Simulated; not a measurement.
# Structure search for Sb₅S₂

Theory: DFT PBE, scalar-relativistic, plane waves, PAW. All cells share a 420 eV cutoff and Γ-centred k meshes spaced at most about 0.3 Å⁻¹ (about 0.25 or finer for metals, 2π included). No spin polarisation.

Energies over the elements count from the elements' standard structures at the same level, with no fitted energy shifts.

All energies are static (0 K, no zero-point motion). The comparison covers the computed candidates alone. The k mesh leaves some 4 meV/atom of noise in the energy of each metallic cell. Weakly bound directions are ill-defined at this level, which has no dispersion term (R-3m at 28.0 Å³/atom, R-3m at 29.5 Å³/atom), and this can change margins and order among such cells. Spin–orbit coupling, which can matter for Sb, is left out. In R-3m at 28.0 Å³/atom, C2, R-3m at 29.5 Å³/atom, C2/m, R-3m at 28.4 Å³/atom an odd number of electrons in the primitive cell allows no gap without spin; a larger cell or a magnetic state could open one. The reference form of S is held partly by dispersion forces, which this level lacks.

Invented guesses were relaxed alike, and ends that match in structure were merged. ΔE counts from the first row. Coordination counts Sb atoms around S (those within 1.25 times the shortest such distance or 1.15 times the sum of covalent radii, 1.27 where that leaves under three; a plus sign parts nearer from farther groups; a slash parts the counts of unlike sites). The ends were matched against large subsets of the Crystallography Open Database and the Materials Project, so a missing match doesn't prove that a structure is unreported.

```csv
#,reached from,type and space group,atoms,Å³/atom,coordination,ΔE (meV/atom),gap on mesh (eV),in databases
1,a cell proposed by chemical analogy,R-3m (No. 166),7,28.0,S 3+3,0,0.00,no match
2,a cell proposed by chemical analogy,P2_1/m (No. 11),14,27.9,S 1+2/2+2,64,0.00,no match
3,Ta2O5 type (C2),C2 (No. 5),7,29.3,S 3+1,120,0.00,no match
4,a cell proposed by chemical analogy,R-3m (No. 166),7,29.5,S 3,122,0.00,no match
5,Rb2Te5 type (C2/m),C2/m (No. 12),7,30.5,S 3,123,0.00,no match
6,random cell,R-3m (No. 166),7,28.4,S 4,149,0.00,no match
```

The lowest: Space group R-3m (No. 166), trigonal, a = 4.122 Å, c = 40.009 Å. Sb on a site of symmetry -3m has 6 S at 2.81 Å; Sb on a site of symmetry 3m has 3 Sb at 2.90 Å and 3 S at 3.25 Å; Sb on a second site of symmetry 3m has 3 Sb at 2.90 Å; around S lie 3 Sb at 2.81 Å and 3 Sb at 3.25 Å. Its energy over the elements is −0.05 eV/atom. It lies below the elements, which doesn't yet make it stable against other compounds or structures. An observed structure of this formula, if there is one, may be missing.

```yaml
crystal:
  lattice:
    - [2.06081, 1.18981, 13.33634]
    - [-2.06081, 1.18981, 13.33634]
    - [0.00000, -2.37962, 13.33634]
  atoms:
    - { symbol: Sb, position: [0.00000, 0.00000, 0.00000] }
    - { symbol: Sb, position: [0.42597, 0.42597, 0.42597] }
    - { symbol: Sb, position: [0.57403, 0.57403, 0.57403] }
    - { symbol: Sb, position: [0.13386, 0.13386, 0.13386] }
    - { symbol: Sb, position: [0.86614, 0.86614, 0.86614] }
    - { symbol: S, position: [0.70407, 0.70407, 0.70407] }
    - { symbol: S, position: [0.29593, 0.29593, 0.29593] }
```

The second: Space group P2_1/m (No. 11), monoclinic, a = 4.469 Å, b = 4.118 Å, c = 21.276 Å, β = 95.0°. Around Sb on its first site lie 5 Sb at 2.96–3.07 Å and 1 Sb at 3.48 Å; around Sb on its second site lie 5 Sb at 2.96–3.07 Å and 1 S at 3.14 Å; around Sb on its third site lie 3 S at 2.57–2.61 Å and 3 Sb at 3.48–3.55 Å; S on its first site is surrounded by 1 Sb at 2.57 Å, 2 Sb at 2.84 Å, 2 Sb at 3.25 Å and 1 Sb at 3.43 Å; 3 more sites not described. Counting Sb atoms around S, the first has S 3+3 and the second has S 1+2/2+2. The first and the second both hold Sb–Sb nets. Cells relaxed within their symmetry can be saddle points.

```
Sb S
1.0
     4.46864    0.00000    0.00000
     0.00000    4.11796    0.00000
    -1.84945    0.00000   21.19562
Sb S
10 4
Cartesian
  2.4333 3.0885 8.9358
  2.4026 3.0885 11.8945
  0.1859 1.0295 12.2598
  0.2165 1.0295 9.3011
  1.0179 1.0295 15.6377
  -0.6417 3.0885 17.9988
  -0.6258 3.0885 20.9331
  3.2450 1.0295 0.2625
  1.6013 3.0885 5.5579
  3.2609 1.0295 3.1969
  1.8725 1.0295 18.0576
  2.5127 3.0885 15.0348
  0.7467 3.0885 3.1380
  0.1065 1.0295 6.1608
```

Some types were kept out of the candidates beforehand, so the set may lack a known form.
